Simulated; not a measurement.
**Energy, volume and coordination in Ta3W2**

Computed with DFT PBE, scalar-relativistic, plane waves, PAW. Settings: cutoff 420 eV, Γ-centred meshes spaced at most about 0.3 Å⁻¹, and about 0.25 Å⁻¹ or finer for metals (2π included), Gaussian smearing. No spin polarisation.

All energies are static (0 K, no zero-point motion). Rows are sorted by volume; energies count from the lowest form computed. Coordination counts all near atoms (those within 1.25 times the shortest distance at each site; a plus sign parts nearer from farther groups; a slash parts the counts of unlike sites).

```tsv
row	form	source	atoms	coordination	V (Å³/atom)	gap on mesh (eV)	ΔE (meV/atom)
1	Fmmm	invented	5	Ta 8+6, W 8+6	17.3	0	38
2	I4/mmm	invented	5	Ta 8+6, W 8+6	17.3	0	0
3	Fmmm	invented	5	Ta 8+6, W 8+6	17.3	0	51
4	I4/mmm	invented	5	Ta 8+6, W 8+6	17.3	0	25
5	R-3m	invented	5	Ta 12/6+6, W 6+6	17.8	0	?
```

The cell of row 5:

```cif
data_structure
_symmetry_space_group_name_H-M 'P 1'
_symmetry_Int_Tables_number 1
_cell_length_a 11.0673
_cell_length_b 11.0673
_cell_length_c 11.0673
_cell_angle_alpha 15.945
_cell_angle_beta 15.945
_cell_angle_gamma 15.945
_cell_volume 89.17
loop_
_atom_site_label
_atom_site_type_symbol
_atom_site_fract_x
_atom_site_fract_y
_atom_site_fract_z
_atom_site_occupancy
Ta1 Ta 0.20195 0.20195 0.20195 1
Ta2 Ta 0.79805 0.79805 0.79805 1
Ta3 Ta 0.00000 0.00000 0.00000 1
W1 W 0.39904 0.39904 0.39904 1
W2 W 0.60096 0.60096 0.60096 1
```

**Question.** How far above the lowest form does the open row lie?

**Answer.** 0.40 eV/atom, which puts it above row 3, the highest in the table. Counting all near atoms, row 5 has Ta 12/6+6, W 6+6 and the lowest form (row 2) has Ta 8+6, W 8+6. Shaken at random and relaxed again, this cell falls into a cell with Ta and W ordered on bcc sites, space group Fmmm (No. 69), 0.37 eV/atom lower, so it is a saddle point or a shallow minimum.

An observed structure of this formula, if there is one, may be missing.

These runs have no spin–orbit coupling, which can matter for Ta and W. Cells without such a test can be saddle points. Some candidate types were left out of the draw beforehand, so a known form may be missing.
